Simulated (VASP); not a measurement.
# GaN (Fm-3m) in VASP: further runs

One crystal, GaN, is run at these levels: PBE; tasks: single point, relaxation of cell and atoms.

Everything below comes from runs of VASP 6.6.1. Logs are shortened: lines on timing, memory, paths and dates and some standing lists are left out, and cuts for length are marked.

### Step 1. The structure

The structure is cubic, space group Fm-3m (No. 225). The conventional cell has a = 4.268 Å, b = 4.268 Å, c = 4.268 Å, α = 90.00°, β = 90.00°, γ = 90.00°. Around Ga (site symmetry m-3m) lie 6 N at 2.13 Å. N (site symmetry m-3m) is surrounded by 6 Ga at 2.13 Å.

The cell was built by a generator and needn't be a form met in nature.

### Step 2. Single point, PBE

The input, INCAR:

```
SYSTEM = GaN
ALGO = Normal ; EDIFF = 1E-7
ENCUT = 520 ; GGA = PE
ISIF = 2 ; ISMEAR = 0
LASPH = .TRUE. ; LCHARG = .FALSE.
LREAL = .FALSE. ; LWAVE = .FALSE.
NBANDS = 16 ; NELM = 100
PREC = Accurate ; SIGMA = 0.02
```

The input, KPOINTS:

```
k-points
0
G
  14 14 14
  0 0 0
```

The input, POSCAR:

```
GaN
1.0
    0.0000000000      2.1339693047      2.1339693047
    2.1339693047      0.0000000000      2.1339693047
    2.1339693047      2.1339693047      0.0000000000
Ga N
1 1
Direct
    0.5000000000      0.5000000000      0.5000000000
    0.0000000000      0.0000000000      0.0000000000
```

Potentials or basis: VASP PAW PBE potentials, release 64 (Ga_d, N).

Command:

```
> cat potpaw_PBE.64/Ga_d/POTCAR potpaw_PBE.64/N/POTCAR > POTCAR
> mpirun -np 1 vasp_std > vasp.out
```

OUTCAR:

```text
SYSTEM = GaN
   EDIFF = 1E-7
   ENCUT = 520
   GGA = PE
   ISIF = 2
   ISMEAR = 0
   LASPH = .TRUE.
   LREAL = .FALSE.
   NELM = 100
   PREC = Accurate

 ion  position               nearest neighbor table
   1  0.500  0.500  0.500-   2 2.13   2 2.13   2 2.13   2 2.13   2 2.13   2 2.13
   2  0.000  0.000  0.000-   1 2.13   1 2.13   1 2.13   1 2.13   1 2.13   1 2.13

  LATTYP: Found a face centered cubic cell.
 ALAT       =     4.2679386094

  Lattice vectors:

 A1 = (   0.0000000000,   2.1339693047,   2.1339693047)
 A2 = (   2.1339693047,   0.0000000000,   2.1339693047)
 A3 = (   2.1339693047,   2.1339693047,   0.0000000000)

Analysis of symmetry for initial positions (statically):
=====================================================================
 Subroutine PRICEL returns:
 Original cell was already a primitive cell.

 Routine SETGRP: Setting up the symmetry group for a
 face centered cubic supercell.

 Subroutine GETGRP returns: Found 48 space group operations
 (whereof 48 operations were pure point group operations)
 out of a pool of 48 trial point group operations.

The static configuration has the point symmetry O_h .

Analysis of symmetry for dynamics (positions and initial velocities):
=====================================================================
 Subroutine PRICEL returns:
 Original cell was already a primitive cell.

 Routine SETGRP: Setting up the symmetry group for a
 face centered cubic supercell.

 Subroutine GETGRP returns: Found 48 space group operations
 (whereof 48 operations were pure point group operations)
 out of a pool of 48 trial point group operations.

The dynamic configuration has the point symmetry O_h .

 Subroutine INISYM returns: Found 48 space group operations
 (whereof 48 operations are pure point group operations),
 and found     1 'primitive' translations

----------------------------------------------------------------------------------------

                                     Primitive cell

  volume of cell :      19.4354

  direct lattice vectors                    reciprocal lattice vectors
     0.000000000  2.133969305  2.133969305    -0.234305151  0.234305151  0.234305151
     2.133969305  0.000000000  2.133969305     0.234305151 -0.234305151  0.234305151
     2.133969305  2.133969305  0.000000000     0.234305151  0.234305151 -0.234305151

  length of vectors
     3.017888332  3.017888332  3.017888332     0.405828426  0.405828426  0.405828426

  position of ions in fractional coordinates (direct lattice)
     0.500000000  0.500000000  0.500000000
     0.000000000  0.000000000  0.000000000

  ion indices of the primitive-cell ions
   primitive index   ion index
                 1           1
                 2           2

----------------------------------------------------------------------------------------

 KPOINTS: k-points

Automatic generation of k-mesh.
 Grid dimensions read from file:
 generate k-points for:   14   14   14

 Generating k-lattice:

  Cartesian coordinates                     Fractional coordinates (reciprocal lattice)
    -0.016736082  0.016736082  0.016736082     0.071428571  0.000000000  0.000000000
     0.016736082 -0.016736082  0.016736082     0.000000000  0.071428571  0.000000000
     0.016736082  0.016736082 -0.016736082     0.000000000  0.000000000  0.071428571

  Length of vectors
     0.028987745  0.028987745  0.028987745

  Shift w.r.t. Gamma in fractional coordinates (k-lattice)
     0.000000000  0.000000000  0.000000000

 Subroutine IBZKPT returns following result:
 ===========================================

 Found    104 irreducible k-points:

 Following reciprocal coordinates:
            Coordinates               Weight
  0.000000  0.000000  0.000000      1.000000
  0.071429  0.000000  0.000000      8.000000
  0.142857  0.000000  0.000000      8.000000
  0.214286  0.000000  0.000000      8.000000
  0.285714  0.000000  0.000000      8.000000
  0.357143  0.000000  0.000000      8.000000
[... 16 lines left out ...]
  0.214286  0.142857  0.000000     24.000000
  0.285714  0.142857  0.000000     24.000000
 [... further k-points ...]
   k-points           NKPTS =    104   k-points in BZ     NKDIM =    104   number of bands    NBANDS=     16
   number of dos      NEDOS =    301   number of ions     NIONS =      2
   total plane-waves  NPLWV =  13824
   dimension x,y,z NGX =    24 NGY =   24 NGZ =   24
   dimension x,y,z NGXF=    48 NGYF=   48 NGZF=   48
   ions per type =               1   1
   NGX,Y,Z   is equivalent  to a cutoff of  13.22, 13.22, 13.22 a.u.
   NGXF,Y,Z  is equivalent  to a cutoff of  26.44, 26.44, 26.44 a.u.
 SYSTEM =  GaN
   PREC   = accura    normal or accurate (medium, high low for compatibility)
   ISTART =      0    job   : 0-new  1-cont  2-samecut
   ICHARG =      2    charge: 1-file 2-atom 10-const
   ISPIN  =      1    spin polarized calculation?
   LNONCOLLINEAR =      F non collinear calculations
   LSORBIT =      F    spin-orbit coupling
   LASPH  =      T    aspherical Exc in radial PAW
   ENCUT  =  520.0 eV  38.22 Ry    6.18 a.u.   5.61  5.61  5.61*2*pi/ulx,y,z
   NELM   =    100;   NELMIN=  2; NELMDL= -5     # of ELM steps
   EDIFF  = 0.1E-06   stopping-criterion for ELM
   LREAL  =      F    real-space projection
   EDIFFG = 0.1E-05   stopping-criterion for IOM
   NSW    =      0    number of steps for IOM
   IBRION =     -1    ionic relax: 0-MD 1-quasi-New 2-CG
   NFREE  =      0    steps in history (QN), initial steepest desc. (CG)
   ISIF   =      2    stress and relaxation
   ISYM   =      2    0-nonsym 1-usesym 2-fastsym
   POTIM  = 0.5000    time-step for ionic-motion
   TEBEG  =    0.0;   TEEND  =   0.0 temperature during run
   PSTRESS=    0.0 pullay stress
   NELECT =      18.0000    total number of electrons
   NUPDOWN=      -1.0000    fix difference up-down
   EMIN   =  10.00;   EMAX   =-10.00  energy-range for DOS
   EFERMI =   0.00;   METHOD = LEGACY
   ISMEAR =     0;   SIGMA  =   0.02  broadening in eV -4-tet -1-fermi 0-gaus
   EFERMI_NEDOS =   21; number of points for ismear=-14 and -15
   IALGO  =     38    algorithm
   IMIX   =      4    mixing-type and parameters
     AMIX     =   0.40;   BMIX     =  1.00
     AMIX_MAG =   1.60;   BMIX_MAG =  1.00
  volume/ion in A,a.u.               =       9.72        65.58
[... 38 lines left out ...]
      3      -6.4631      2.00000
      4      -6.4631      2.00000
      5      -6.3756      2.00000
      6      -6.3756      2.00000
[... 8 lines left out ...]
     15      22.9444      0.00000
     16      22.9444      0.00000

 k-point     2 :       0.0714    0.0000    0.0000
  band No.  band energies     occupation
      1      -9.3803      2.00000
      2      -6.4665      2.00000
      3      -6.4576      2.00000
      4      -6.4576      2.00000
      5      -6.3823      2.00000
      6      -6.3823      2.00000
[... 8 lines left out ...]
     15      23.0620      0.00000
     16      23.0621      0.00000

 k-point     3 :       0.1429    0.0000    0.0000
  band No.  band energies     occupation
      1      -9.0951      2.00000
      2      -6.4761      2.00000
      3      -6.4546      2.00000
      4      -6.4546      2.00000
      5      -6.3885      2.00000
      6      -6.3885      2.00000
[... 8 lines left out ...]
     15      23.6034      0.00000
     16      23.6034      0.00000

 k-point     4 :       0.2143    0.0000    0.0000
  band No.  band energies     occupation
      1      -8.6384      2.00000
      2      -6.4894      2.00000
      3      -6.4821      2.00000
      4      -6.4821      2.00000
      5      -6.3653      2.00000
      6      -6.3652      2.00000
[... 8 lines left out ...]
     15      24.5409      0.00000
     16      24.5409      0.00000

 k-point     5 :       0.2857    0.0000    0.0000
  band No.  band energies     occupation
      1      -8.0463      2.00000
      2      -6.5249      2.00000
      3      -6.5249      2.00000
      4      -6.5031      2.00000
      5      -6.3265      2.00000
      6      -6.3265      2.00000
[... 8 lines left out ...]
     15      25.8178      0.00000
     16      25.8178      0.00000

 k-point     6 :       0.3571    0.0000    0.0000
  band No.  band energies     occupation
      1      -7.3935      2.00000
      2      -6.5655      2.00000
      3      -6.5655      2.00000
      4      -6.5126      2.00000
      5      -6.2891      2.00000
      6      -6.2891      2.00000
[... 8 lines left out ...]
     15      27.3757      0.00000
     16      27.3757      0.00000

 k-point     7 :       0.4286    0.0000    0.0000
  band No.  band energies     occupation
      1      -6.8377      2.00000
      2      -6.5938      2.00000
      3      -6.5938      2.00000
      4      -6.5060      2.00000
      5      -6.2625      2.00000
      6      -6.2625      2.00000
[... 8 lines left out ...]
     15      29.0941      0.00000
     16      29.0941      0.00000

 k-point     8 :       0.5000    0.0000    0.0000
  band No.  band energies     occupation
      1      -6.6404      2.00000
      2      -6.6040      2.00000
      3      -6.6040      2.00000
      4      -6.4644      2.00000
      5      -6.2530      2.00000
      6      -6.2530      2.00000
[... 8 lines left out ...]
     15      30.2546      0.00000
     16      30.2546      0.00000

 k-point     9 :       0.0714    0.0714    0.0000
  band No.  band energies     occupation
      1      -9.3493      2.00000
      2      -6.4712      2.00000
      3      -6.4529      2.00000
      4      -6.4529      2.00000
      5      -6.3987      2.00000
      6      -6.3705      2.00000
[... 8 lines left out ...]
     15      24.2898      0.00000
     16      24.2899      0.00000
[... 172 lines left out ...]
 k-point    19 :      -0.2143    0.0714    0.0000
  band No.  band energies     occupation
      1      -8.3929      2.00000
      2      -6.5056      2.00000
      3      -6.5009      2.00000
      4      -6.4824      2.00000
      5      -6.3770      2.00000
      6      -6.3041      2.00000
[... 8 lines left out ...]
     15      24.0115      0.00000
     16      26.2223      0.00000

 k-point    20 :      -0.1429    0.0714    0.0000
  band No.  band energies     occupation
      1      -8.8842      2.00000
      2      -6.4838      2.00000
      3      -6.4626      2.00000
      4      -6.4566      2.00000
      5      -6.4138      2.00000
      6      -6.3474      2.00000
[... 8 lines left out ...]
     15      23.6198      0.00000
     16      25.1508      0.00000

 k-point    21 :      -0.0714    0.0714    0.0000
  band No.  band energies     occupation
      1      -9.2220      2.00000
      2      -6.4732      2.00000
      3      -6.4522      2.00000
      4      -6.4483      2.00000
      5      -6.4084      2.00000
      6      -6.3714      2.00000
[... 8 lines left out ...]
     15      23.4956      0.00000
     16      24.2480      0.00000

 k-point    22 :       0.1429    0.1429    0.0000
  band No.  band energies     occupation
      1      -8.9913      2.00000
      2      -6.4941      2.00000
      3      -6.4382      2.00000
      4      -6.4230      2.00000
      5      -6.4230      2.00000
      6      -6.3563      2.00000
[... 8 lines left out ...]
     15      26.4613      0.00000
     16      26.4613      0.00000

 k-point    23 :       0.2143    0.1429    0.0000
  band No.  band energies     occupation
      1      -8.6916      2.00000
      2      -6.5077      2.00000
      3      -6.4554      2.00000
      4      -6.4150      2.00000
      5      -6.3815      2.00000
      6      -6.3406      2.00000
[... 8 lines left out ...]
     15      26.8483      0.00000
     16      27.2594      0.00000

 k-point    24 :       0.2857    0.1429    0.0000
  band No.  band energies     occupation
      1      -8.2733      2.00000
      2      -6.5211      2.00000
      3      -6.4641      2.00000
      4      -6.4359      2.00000
      5      -6.3078      2.00000
      6      -6.2964      2.00000
[... 8 lines left out ...]
     15      26.9169      0.00000
     16      27.9786      0.00000

 [... further k-points ...]

------------------------ aborting loop because EDIFF is reached ----------------------------------------

  FORCE on cell =-STRESS in cart. coord.  units (eV):
  Direction    XX          YY          ZZ          XY          YZ          ZX
  --------------------------------------------------------------------------------------
  -------------------------------------------------------------------------------------
  Total        0.0968811      0.0968811      0.0968811      0.0000000      0.0000000      0.0000000
  in kB        7.9864781      7.9864781      7.9864781      0.0000000      0.0000000      0.0000000
  external PRESSURE =       7.9864781 kB  Pullay stress =       0.0000000 kB

 VOLUME and BASIS-vectors are now :
 -----------------------------------------------------------------------------
  energy-cutoff  :      520.00
  volume of cell :       19.44
      direct lattice vectors                 reciprocal lattice vectors
     0.000000000  2.133969305  2.133969305    -0.234305151  0.234305151  0.234305151
     2.133969305  0.000000000  2.133969305     0.234305151 -0.234305151  0.234305151
     2.133969305  2.133969305  0.000000000     0.234305151  0.234305151 -0.234305151

 POSITION                                       TOTAL-FORCE (eV/Angst)
 -----------------------------------------------------------------------------------
      2.13397      2.13397      2.13397         0.000000      0.000000      0.000000
      0.00000      0.00000      0.00000        -0.000000     -0.000000     -0.000000
 -----------------------------------------------------------------------------------
    total drift:                                0.000000     -0.000000      0.000000

  FREE ENERGIE OF THE ION-ELECTRON SYSTEM (eV)
  ---------------------------------------------------
  free  energy   TOTEN  =       -11.2066408132 eV

  energy  without entropy=      -11.2066408132  energy(sigma->0) =      -11.20664081
```

Wall time 11 s (1 thread of Intel Xeon 6975P-C (Granite Rapids), shared host); peak memory 0.15 GiB.

Results:

```
Free energy            : -11.2066 eV
Pressure               : 0.8 GPa
Band gap on the k mesh : 0.41 eV, indirect (least direct gap 2.39 eV)
```

### Step 3. Relaxation of cell and atoms, PBE

The input, INCAR:

```
SYSTEM = GaN
ALGO = Fast
EDIFF = 1E-7
EDIFFG = -0.01
ENCUT = 600
GGA = PE
IBRION = 2
ISIF = 3
ISMEAR = 0
LASPH = .True.
LCHARG = .False.
LREAL = .False.
LWAVE = .False.
NELM = 100
NSW = 100
PREC = Accurate
SIGMA = 0.02
```

The input, KPOINTS:

```
k-points
0
Gamma
  14 14 14
  0 0 0
```

The input, POSCAR:

```
GaN
1.0
    0.0000000000      2.1337343016      2.1337343016
    2.1337343016      0.0000000000      2.1337343016
    2.1337343016      2.1337343016      0.0000000000
Ga N
1 1
Direct
    0.5000000000      0.5000000000      0.5000000000
    0.0000000000      0.0000000000      0.0000000000
```

Potentials or basis: VASP PAW PBE potentials, release 64 (Ga_d, N).

Command:

```
> cat potpaw_PBE.64/Ga_d/POTCAR potpaw_PBE.64/N/POTCAR > POTCAR
> mpirun -np 1 vasp_std > vasp.out
```

Wall time 23 s (1 thread of Intel Xeon 6975P-C (Granite Rapids), shared host); peak memory 0.17 GiB.

The run converged. Its results:

```yaml
Free_energy: -11.2085 eV
Relaxed_volume: 9.75 Å³/atom
Relaxed_cell: a = 3.021 Å, b = 3.021 Å, c = 3.021 Å, α = 60.00°, β = 60.00°, γ = 60.00°
Space_group_after_relaxing_to_0.05_Å: Fm-3m (No. 225)
Energy_gained_by_relaxing: 0.1 meV/atom
Ionic_steps: 3
Pressure_after_relaxing: 0.0 GPa
Band_gap_on_the_k_mesh: 0.39 eV, indirect (least direct gap 2.35 eV)
```

The path:
```csv
step,energy change (eV),largest force (eV/Å),pressure (GPa),volume (Å³)
1,0.0000,0.0000,0.68,19.43
2,0.0000,0.0000,-0.57,19.55
3,-0.0001,0.0000,0.00,19.49
```

Final structure:
```
CELL_PARAMETERS angstrom
0.00000 2.13608 2.13608
2.13608 0.00000 2.13608
2.13608 2.13608 0.00000
ATOMIC_POSITIONS crystal
Ga 0.50000 0.50000 0.50000
N 0.00000 0.00000 0.00000
```

Levels at points of the mesh, in eV from the valence-band top:
```csv
k point,band 6,band 7,band 8,band 9,band 10,band 11,band 12,band 13
"(0.00, 0.00, 0.00)",-13.92,-0.48,-0.48,-0.48,1.87,14.53,14.53,14.53
"(0.50, 0.00, 0.00)",-13.80,-8.09,-0.17,-0.17,4.56,8.91,8.91,8.98
"(0.50, 0.50, 0.00)",-11.06,-6.88,-2.93,-2.93,0.39,7.79,11.60,14.08
```

### Step 4. Single point, PBE

This run uses another cell than the first one: it holds 8 atoms, not 2.

The input, INCAR:

```
PREC = Accurate
ENCUT = 520
EDIFF = 1E-6
ISMEAR = 0
SIGMA = 0.1
LREAL = F
LASPH = T
NELM = 100
ALGO = Fast
ISIF = 2
LWAVE = F
LCHARG = T
GGA = PE
LELF = T
LVHAR = T
NBANDS = 46
```

The input, KPOINTS:

```
Automatic mesh
0
Gamma
  4 6 6
```

The input, POSCAR:

```
GaN
1.0
    5.9516609400      0.0000000000      0.0000000000
    0.0000000000      3.3887979800      0.0000000000
    0.0000000000      0.0000000000      3.2087323100
Ga N
4 4
Direct
    0.7500000000      0.0000000000      0.3554073800
    0.0000000000      0.5000000000      0.0000000000
    0.2500000000      0.0000000000      0.6445926200
    0.5000000000      0.5000000000      0.0000000000
    0.7500000000      0.5000000000      0.6445926200
    0.0000000000      0.0000000000      0.0000000000
    0.2500000000      0.5000000000      0.3554073800
    0.5000000000      0.0000000000      0.0000000000
```

Command:

```
> cat potpaw_PBE.64/Ga_d/POTCAR potpaw_PBE.64/N/POTCAR > POTCAR
> mpirun -np 1 vasp_std > vasp.out
```

Wall time 68 s (1 thread of Intel Xeon 6975P-C (Granite Rapids), shared host); peak memory 0.24 GiB.

It converged, with:

| Property | Result |
| --- | --- |
| Free energy | -36.0989 eV |
| Pressure | 107.0 GPa |
| Largest force | 5.295 eV/Å |
| Band gap on the k mesh | 0.76 eV, indirect (least direct gap 0.80 eV) |

Forces in eV/Å, atoms in the order of the input:
```
Ga   0.000  0.000  3.566
Ga   0.000  0.000  0.000
Ga   0.000  0.000 -3.566
Ga   0.000  0.000  0.000
N    0.000  0.000 -5.295
N    0.000  0.000  0.000
N    0.000  0.000  5.295
N    0.000  0.000  0.000
```

Stress tensor (GPa, compression positive):
```
100.10   0.00   0.00
  0.00 165.91   0.00
  0.00   0.00  54.97
```

Levels at points of the mesh, in eV from the valence-band top:
```csv
k point,band 33,band 34,band 35,band 36,band 37,band 38,band 39,band 40
"(0.00, 0.00, 0.00)",-3.35,-1.75,-1.57,-0.23,1.80,2.66,4.17,4.92
"(0.50, 0.00, 0.00)",-2.34,-2.34,-1.71,-1.71,3.32,3.32,4.21,4.21
"(0.00, 0.50, 0.00)",-2.13,-1.64,-0.54,-0.03,0.76,4.10,4.63,6.06
"(0.50, 0.50, 0.00)",-1.22,-1.22,-0.78,-0.78,2.61,2.61,4.81,4.81
"(0.00, 0.00, 0.50)",-2.84,-2.69,-2.37,-0.95,3.36,3.91,5.72,5.78
"(0.50, 0.00, 0.50)",-3.12,-3.12,-1.87,-1.87,3.95,3.95,5.64,5.64
"(0.00, 0.50, 0.50)",-1.63,-0.50,-0.17,0.00,2.89,3.98,4.64,7.90
"(0.50, 0.50, 0.50)",-2.47,-2.47,-1.87,-1.87,5.03,5.03,5.58,5.58
```

Caveat: the pressure on the cell as given is tens of GPa; forces of over 1 eV/Å show positions far from the minimum, so gaps and moduli don't describe the material at rest. As with any semilocal functional, this PBE gap is likely too small.

### Step 5. Summary

```tsv
task	cell	k mesh	cutoff (eV)	smearing	gap on the mesh (eV)	pressure (GPa)
single point	Fm-3m, 9.72 Å³/atom	14 × 14 × 14	520	gaussian 0.02 eV	0.41	0.8
relaxation of cell and atoms	relaxed	14 × 14 × 14	600	gaussian 0.02 eV	0.39	0.0
single point	Pmma, 8.09 Å³/atom	4 × 6 × 6	520	gaussian 0.1 eV	0.76	107.0
```

Alike in all rows: level PBE; potentials or basis VASP PAW PBE potentials, release 64 (Ga_d, N); no spin polarisation.

Caveats: the pressure on the cell as given is tens of GPa (some runs); forces of over 1 eV/Å show positions far from the minimum, so gaps and moduli don't describe the material at rest (some runs).

Absolute energies hang on the potentials; compare differences alone.
